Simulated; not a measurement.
This Mg2Si3N3 structure is the end of a relaxation. The cell was found from a proposed guess, not taken from experiment.

Theory: DFT PBE, scalar-relativistic, plane waves, PAW. Cutoff 420 eV, Γ-centred mesh, Gaussian smearing, no spin polarisation.

```yaml
crystal:
  lattice:
    - [3.10815, 0.00000, 0.00000]
    - [-1.55408, 2.69174, 0.00000]
    - [0.00000, 0.00000, 12.51348]
  atoms:
    - { symbol: Mg, position: [0.33333, 0.66667, 0.06233] }
    - { symbol: Mg, position: [0.66667, 0.33333, 0.26928] }
    - { symbol: Si, position: [0.66667, 0.33333, 0.89143] }
    - { symbol: Si, position: [0.33333, 0.66667, 0.49716] }
    - { symbol: Si, position: [0.66667, 0.33333, 0.70851] }
    - { symbol: N, position: [0.33333, 0.66667, 0.21607] }
    - { symbol: N, position: [0.66667, 0.33333, 0.46275] }
    - { symbol: N, position: [0.33333, 0.66667, 0.64249] }
```

Energies over the elements count from the elements' standard structures at the same level (N₂ as a molecule), with no fitted energy shifts.

(1) What space group does it have?

(2) How far does it lie from the elements in energy?

(3) Is it a metal?

Results:

(1) P3m1 (No. 156). Conventional cell: a = 3.108 Å, c = 12.513 Å. Mg on its first site is surrounded by 1 N at 1.92 Å; around Mg on its second site lie 3 N at 1.91 Å and 1 N at 2.42 Å; Si on its first site is surrounded by 1 Si at 2.29 Å; N on its first site has 4 Mg at 1.91–1.92 Å; 4 more sites not described.

(2) −0.11 eV/atom.

(3) Yes, bands cross the Fermi level on the 12×12×4 mesh.

The last run used a 12×12×4 mesh (in the run's order of axes) for its 8-atom cell and Gaussian smearing of 0.10 eV. An odd number of electrons in the primitive cell allows no gap without spin; a larger cell or a magnetic state could open one. Symmetry constrained the relaxation, so the result can be a saddle point. Another cell of the same search, in Cm, lies 0.34 eV/atom lower, so this cell isn't the stable form at this level.

Wall-clock times with 8 atoms in the input, where recorded: PBE single point (2 runs), 16 to 18 s each; PBE cell relaxation (3 runs), 48 s to 2.2 min each. They ran on one thread of Intel Xeon Platinum 8375C (Ice Lake). Launch command: `dft run input.yaml --threads 1 --pin off --max-ram 2560MiB --backend cpu --events-out ev --progress --plain --runs-dir out`. Each time covers all that its run computed. The hosts were shared, so the times are rough. The program was a development build.
